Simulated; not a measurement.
# SiC: the band gap up the ladder of functionals

An exercise on one series of results from a longer session: the logs are not shown, and one member is left open.

Code: an electronic-structure code. PAW datasets, plane waves. No spin polarisation. The prototype was imposed, so other structures may be more stable.

## Starting point

The cell was relaxed beforehand with r2SCAN.

The sheet's in-plane cell has a = 3.078 Å, b = 3.078 Å (γ = 120.0°), and its outermost atoms lie 0.00 Å apart along the normal. Si has 3 C at 1.78 Å; C has 3 Si at 1.78 Å.

Structure file:

```xyz
2
Lattice="3.0784 0.0000 0.0000 -1.5392 2.6660 0.0000 0.0000 0.0000 24.6000" Properties=species:S:1:pos:R:3 pbc="T T F"
Si    0.0000    1.7773    8.2000
C     1.5392    0.8887    8.2000
```
The sheet repeats along a and b alone.

Set-up of the first run:

Input file input.yaml:

```yaml
crystal:
  lattice:
    - [3.0784473327, 0.0, 0.0]
    - [-1.5392236664, 2.6660135944, 0.0]
    - [0.0, 0.0, 24.6]
  atoms:
    - { symbol: Si, position: [0.3333333333, 0.6666666667, 0.3333333333] }
    - { symbol: C, position: [0.6666666667, 0.3333333333, 0.3333333333] }
  periodic: [true, true, false]
kpoints:
  mp_grid: { grid: [12, 12, 1] }
  band_path:
    path:
      - [0, 0, 0]
      - [0.5, 0, 0]
      - [0.3333333333333, 0.3333333333333, 0]
      - [0, 0, 0]
    npoints: 10
hamiltonian:
  xc: pbe
scf:
  occupations: { method: fermi_dirac, width: 0.02 }
  n_extra_bands: 4
output:
  forces: true
  stress: true
  eigenvalues: true
```

On the command line:

```bash
$ dft run input.yaml --threads 2 --pin off --max-ram 29491MiB --backend cpu --events-out ev --progress --plain --runs-dir out
```

Among the steps run: PBE bands along the symmetry lines; r2SCAN at the same geometry; Single point with HSE06; PBE0; LDA at the same geometry; Hartree-Fock at the same geometry; Single point with LC-ωPBE.

One of the session's tables, all rows but one given; the rest of the session is left out.

```
       level  gap (eV)
         PBE      2.58
      r2SCAN      2.87
       HSE06      3.38
        PBE0      4.08
         LDA         ?
Hartree-Fock      7.67
     LC-ωPBE      8.15
```

Estimate the missing values for LDA.

As computed: gap (eV): 2.51. In the column «gap (eV)» it is the lowest.

Meshes: PBE 12×12×1, r2SCAN 12×12×1, HSE06 6×6×1, PBE0 6×6×1, LDA 12×12×1, Hartree-Fock 6×6×1, LC-ωPBE 6×6×1.

LDA gives the least gap, 2.51 eV, and LC-ωPBE the largest, 8.15 eV. PBE reaches 76 % of the HSE06 value, and r2SCAN 85 %. PBE0 lies 0.71 eV above HSE06, which differs from it by screening the long-range exchange.

To keep in mind: Warnings in the runs' records: stress exchange threshold loose, stress scf threshold loose, xc potential rough in thin density.

Timing: 7 timed runs behind this (inputs of 2 atoms) took 2.1 to 64 s of wall time each (median 29 s), on 2 threads of AMD EPYC 7R13 (Zen 3), plus one NVIDIA H100 GPU for 4 of the runs. For example: LDA single point, 2.1 s on 2 threads; PBE band structure, 3 s on 2 threads; r2SCAN single point, 4.7 s on 2 threads; HSE06 single point, 29 s on one NVIDIA H100 GPU, with 2 threads; LC-wPBE single point, 39 s on one NVIDIA H100 GPU, with 2 threads; PBE0 single point, 56 s on one NVIDIA H100 GPU, with 2 threads. Each time covers all that its run computed. The hosts were shared with other jobs. The program was a development build.
